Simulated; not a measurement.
The calculation used an electronic-structure code, DFT PBE, scalar-relativistic, plane waves, PAW. All cells share a 420 eV cutoff and Γ-centred k meshes spaced about 0.3 Å⁻¹ or finer (0.25 for metals, 2π included). No spin polarisation.

All energies are static (0 K, no zero-point motion).

Two forms of La₃YO₂ were relaxed alike.

A.

```
CELL_PARAMETERS angstrom
4.94490 0.00000 0.00000
0.00000 4.94490 0.00000
0.00000 0.00000 5.48519
ATOMIC_POSITIONS crystal
La 0.50000 0.00000 0.00000
La 0.00000 0.50000 0.00000
La 0.50000 0.50000 0.50000
Y 0.00000 0.00000 0.50000
O 0.50000 0.00000 0.50000
O 0.00000 0.50000 0.50000
```

B.

```
CELL_PARAMETERS angstrom
5.30051 0.00000 0.00000
0.00000 5.30051 0.00000
0.00000 0.00000 4.86707
ATOMIC_POSITIONS crystal
La 0.50000 0.50000 0.00000
La 0.00000 0.50000 0.50000
La 0.50000 0.00000 0.50000
Y 0.00000 0.00000 0.00000
O 0.50000 0.50000 0.50000
O 0.00000 0.00000 0.50000
```

**Question.** Which arrangement of the elements on these sites is preferred, and by what margin?

**Answer.** B is lower, by 46 meV/atom. The two share one framework of sites and differ in which element sits where. A has space group P4/mmm (No. 123), 22.4 Å³/atom and no gap on its mesh; B has space group P4/mmm (No. 123), 22.8 Å³/atom and no gap. Counting O atoms around La and Y (those within 1.25 times the shortest such distance or 1.15 times the sum of covalent radii, 1.27 where that leaves under three; a slash parts the counts of unlike sites), A has La 2/4, Y 4 and B has La 2/4, Y 2. In A, around La on a site of symmetry mmm lie 2 O at 2.74 Å, 8 La at 3.50–3.69 Å and 4 Y at 3.69 Å; around Y lie 4 O at 2.47 Å and 12 La at 3.50–3.69 Å; O is surrounded by 2 La at 2.47 Å, 2 Y at 2.47 Å and 2 La at 2.74 Å; 1 more site not described. In B, around La on a site of symmetry 4/mmm lie 2 O at 2.43 Å, 8 La at 3.60 Å and 4 Y at 3.75 Å; around Y lie 2 O at 2.43 Å and 12 La at 3.60–3.75 Å; O on its first site is surrounded by 2 La at 2.43 Å and 4 La at 2.65 Å; 2 more sites not described. Both come from trial cells of a structure search.

With atoms moved at random, B came back. A had no clear such test and can be a saddle point.

Wall times, where recorded: PBE cell relaxation (2 runs, 6 atoms), 69 to 74 s each on one thread; PBE phonon run, 3.5 min on 3 threads. They ran on Intel Xeon Platinum 8488C (Sapphire Rapids). Launch command of the longest: `dft run input.yaml --threads 3 --pin off --max-ram 7680MiB --backend cpu --events-out ev --progress --plain --runs-dir out`. Each time covers all that its run computed. The hosts were shared, so the times are rough. The program was a development build.
